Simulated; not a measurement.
## ThAs in the PtS-type structure

Method: PBE, scalar-relativistic; no spin polarisation; PAW, 420 eV, 8×8×6 k-mesh, Gaussian smearing of 0.05 eV. The datasets are the program's generated set soft_2.

```
Th As
1.0
     4.30957    0.00000    0.00000
     0.00000    4.30957    0.00000
     0.00000    0.00000    7.67682
Th As
2 2
Direct
  0.00000 0.50000 0.00000
  0.50000 0.00000 0.50000
  0.00000 0.00000 0.25000
  0.00000 0.00000 0.75000
```

The start was a prototype's sites filled with these elements. The Crystallography Open Database lists the compound in space group Fm-3m (rock salt), so this is a trial structure.

Path: Γ–X–M–Γ–Z–R–A–Z | X–R | M–A, with Γ = (0.000, 0.000, 0.000), X = (0.000, 0.500, 0.000), M = (0.500, 0.500, 0.000), Z = (0.000, 0.000, 0.500), R = (0.000, 0.500, 0.500), A = (0.500, 0.500, 0.500) in reciprocal vectors of the calculation's cell.

Bands as a text map, energy in eV from the Fermi level (dashes), each leg drawn with the same width:
```
  1.71 |*******************************************************************
  1.50 |**************************************       ********************  
  1.29 |**************************** ****************** * *****************
  1.07 |    ***************             ************ ***  *****************
  0.86 |******  ****** **   ***        ****** **    *           *** **     
  0.64 |    * ****   *** * *   **    *****   **      **** ******   *  *    
  0.43 |   * *      *   * *     ******        *          *             *   
  0.21 |  * *     **     ***   *        *      *    **                  *  
  0.00 |**--------*---------***---------------*-*--*---------------------*-
 -0.21 |   *       *    *                    *   **   *                   *
 -0.43 |  *      *  *     **           *                                ** 
 -0.64 |      ***      *    *            ****          *  *********   **   
 -0.86 |**   *       **   ** ****     ***                          ***     
 -1.07 |  ***            * **    **   *  ***            *       ***        
 -1.29 |*** *     **    *    ***** ******   ***          *    **           
 -1.50 |   ***** *  ****    *  *  ****     *** *         ***** ********    
 -1.71 |*     ***    ***     *****   *    *     *       * *****    **  *** 
 -1.93 | *          *      **   *        *    *  *******             *   **
 -2.14 |  *      ***    *        *    ******   **      *         **   * *  
 -2.36 |       *** *    ****          ***   **        *   *******    ***   
 -2.57 |   ****** * ****  **      *  *        **     *  * *****    **   *  
 -2.79 |*****    ***    **  *****************   *****    *     ****      **
 -3.00 |    *    *       ***       *  **     ****                          
 -3.21 |     ****  *                **  *     *  ****    ***             **
 -3.43 |            *   **           *       * **    ****   ***         *  
 -3.64 |      *                    *  *  *  * *                ***    **   
 -3.86 |     * *********  *       *    *******            ************     
 -4.07 |    *                                                              
        Γ      X      M      Γ      Z      R      A      ZX       RM      A
```

Problem. By these bands, is it a metal or an insulator, and if it has a gap, where are the band edges on this path?

Solution. A metal: bands cross the Fermi level.

A formal count (Th⁴⁺, As³⁻) leaves 1 electron a formula unit beyond the anions' closed shells. It goes into the bands above the anion p states, which fits the metal found.

For elements this heavy, spin–orbit coupling would shift levels and gaps; it isn't included here.

Cost: a run of the PBE single point behind this (4 atoms in its input) took 27 s of wall time on 2 threads of AMD EPYC 9R45 (Zen 5). The command was `dft run input.yaml --threads 2 --pin off --max-ram 3072MiB --backend cpu --events-out ev --progress --plain --runs-dir out`. The host was shared with other jobs. The program was a development build.
